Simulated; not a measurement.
²⁷Al nuclear quadrupole resonance in Sr4Al6WO16

Cell: a COD entry, its atoms then relaxed with PBE in this cell.

Space group I-43m (No. 217); a = 9.4200 Å.

| site | Wyckoff | site symmetry | x | y | z |
| --- | --- | --- | --- | --- | --- |
| Sr | 8c | .3m | 0.2423 | 0.2423 | 0.2423 |
| Al | 12d | -4.. | 0.2500 | 0.5000 | 0.0000 |
| W | 2a | -43m | 0.0000 | 0.0000 | 0.0000 |
| O12 | 24g | ..m | 0.1607 | 0.4918 | 0.1607 |
| O24 | 8c | .3m | 0.3908 | 0.3908 | 0.3908 |

One atom of each set is listed; the run and its k-mesh use a cell of 27 atoms with edges of 8.16, 8.16, 8.16 Å.

All values are calculated (DFT, r2SCAN, plane waves and PAW, scalar-relativistic, 500 eV cutoff, Γ-centred 4×4×4 k-points, Fermi–Dirac smearing 0.02 eV), not measured.

²⁷Al: I = 5/2, Q = 146.6 mb (year-2017 value). Static lattice, zero field.

Q: The simulated lines lie at 1.01, 2.01 MHz. What are |C_Q|, η and |V_zz| at Al?

A: For I = 5/2 and η = 0 the lines are 3|C_Q|/20 and twice that; η pulls their ratio below 2. Here |C_Q| = 6.71 MHz, η = 0.00 and |V_zz| = 1.89 × 10²¹ V/m². The calculation gives V_zz positive; the lines don't show the sign. The site has 4 O at 1.73 Å.

An axis of threefold or higher order runs through Al, so V_zz lies along it and η is zero.

The largest force is 0.5 eV/Å, so the atoms aren't at the calculated equilibrium and relaxing them would move these values. With these PAW files V_zz is typically within 2 to 3 % of all-electron values, but misses above 10 % occur on Al. The database positions were far from equilibrium, so the relaxed structure may not be the compound's real one.

Run time: the run behind this (27 atoms in its input) took 66 s of wall time on one thread of Intel Xeon Platinum 8488C (Sapphire Rapids). Launch command: `dft run input.yaml --threads 1 --pin off --max-ram 3072MiB --backend cpu --events-out ev --progress --plain --runs-dir out`. The host was shared with other jobs. The program was a development build.
